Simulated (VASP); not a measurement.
A run of VASP 6.6.1 is set up as follows.

Contents of INCAR:

```
PREC = Accurate ; ENCUT = 520
EDIFF = 1E-7 ; ISMEAR = -1
SIGMA = 0.05 ; LREAL = False
LASPH = True ; NELM = 60
ALGO = Normal ; ISIF = 2
LWAVE = False ; LCHARG = True
GGA = PE ; LELF = True
LVHAR = True ; NBANDS = 17
```

The input KPOINTS:

```
regular mesh
0
Gamma
  8 8 8
```

File POSCAR:

```
Si3S
1.0
   -2.5254800000      2.5254800000      2.5254800000
    2.5254800000     -2.5254800000      2.5254800000
    2.5254800000      2.5254800000     -2.5254800000
Si S
3 1
Direct
    0.0030010000      0.4980640000      0.4875480000
    0.4895520000     -0.0155970000      0.4987070000
    0.5023950000      0.4960030000     -0.0078600000
   -0.0008580000      0.0042330000     -0.0041240000
```

Potentials or basis: VASP PAW PBE potentials, release 64 (Si, S).

Command:

```bash
$ cat potpaw_PBE.64/Si/POTCAR potpaw_PBE.64/S/POTCAR > POTCAR
$ mpirun -np 1 vasp_std > vasp.out
```

Task: What does it give for the pressure?

Result: 0.4 GPa.

Task: Estimate the largest force.

Result: 0.670 eV/Å.

Stress tensor (GPa, compression positive):
```
 0.12 -0.02 -0.04
-0.02  0.10 -0.06
-0.04 -0.06  0.94
```

Time and hardware: the PBE single point behind this (4 atoms in its input) needed 3.7 min of wall time on one MPI rank of Intel Xeon 6975P-C (Granite Rapids). The host was shared with other jobs, which can slow a run.
